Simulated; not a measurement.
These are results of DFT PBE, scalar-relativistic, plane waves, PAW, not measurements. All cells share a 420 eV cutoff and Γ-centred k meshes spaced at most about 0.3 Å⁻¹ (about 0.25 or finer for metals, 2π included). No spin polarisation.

Temperature and zero-point effects are left out.

Two forms of ScAg3B2 were relaxed alike.

1.

```
Sc Ag B
1.0
    -2.32317    2.32317    4.40060
     2.32317   -2.32317    4.40060
     2.32317    2.32317   -4.40060
Sc Ag B
1 3 2
Direct
  0.00000 0.00000 0.00000
  0.75000 0.25000 0.50000
  0.25000 0.75000 0.50000
  0.50000 0.50000 0.00000
  0.50000 0.00000 0.50000
  0.00000 0.50000 0.50000
```

2.

```
Sc Ag B
1.0
     4.63448    0.00000    0.00000
     0.00000    4.63448    0.00000
     0.00000    0.00000    4.43947
Sc Ag B
1 3 2
Direct
  0.00000 0.00000 0.00000
  0.50000 0.50000 0.00000
  0.50000 0.00000 0.50000
  0.00000 0.50000 0.50000
  0.50000 0.00000 0.00000
  0.00000 0.50000 0.00000
```

Problem. Which arrangement of the elements on these sites is preferred, and by what margin?

Solution. Cell 1 is lower, by 11 meV/atom. The two share one framework of sites and differ in which element sits where. Cell 1 has space group I4/mmm (No. 139), 15.8 Å³/atom and no gap on its mesh; cell 2 has space group P4/mmm (No. 123), 15.9 Å³/atom and no gap. Counting B atoms around Ag and Sc (those within 1.25 times the shortest such distance or 1.15 times the sum of covalent radii; a slash parts the counts of unlike sites), cell 1 and cell 2 both have Sc 4, Ag 2/4. Even the lower one lies +0.37 eV/atom against the reference forms of the elements (uncorrected), so neither is stable at this level. In cell 1, Sc has 4 B at 2.32 Å and 12 Ag at 3.20–3.29 Å; Ag on a site of symmetry -4m2 has 2 B at 2.20 Å, 4 Sc at 3.20 Å and 8 Ag at 3.20–3.29 Å; B has 4 Ag at 2.20–2.32 Å and 2 Sc at 2.32 Å; 1 more site not described. In cell 2, Sc has 4 B at 2.32 Å and 12 Ag at 3.21–3.28 Å; Ag on a site of symmetry 4/mmm is surrounded by 4 B at 2.32 Å, 8 Ag at 3.21 Å and 4 Sc at 3.28 Å; B has 4 Ag at 2.22–2.32 Å and 2 Sc at 2.32 Å; 1 more site not described. Both come from invented guesses. The lowest form computed isn't among them: it has space group P-6m2 (No. 187), 15.5 Å³/atom and lies 139 meV/atom below the best shown.

For metals, differences of a few meV/atom aren't resolved. Cells relaxed within their symmetry can be saddle points.
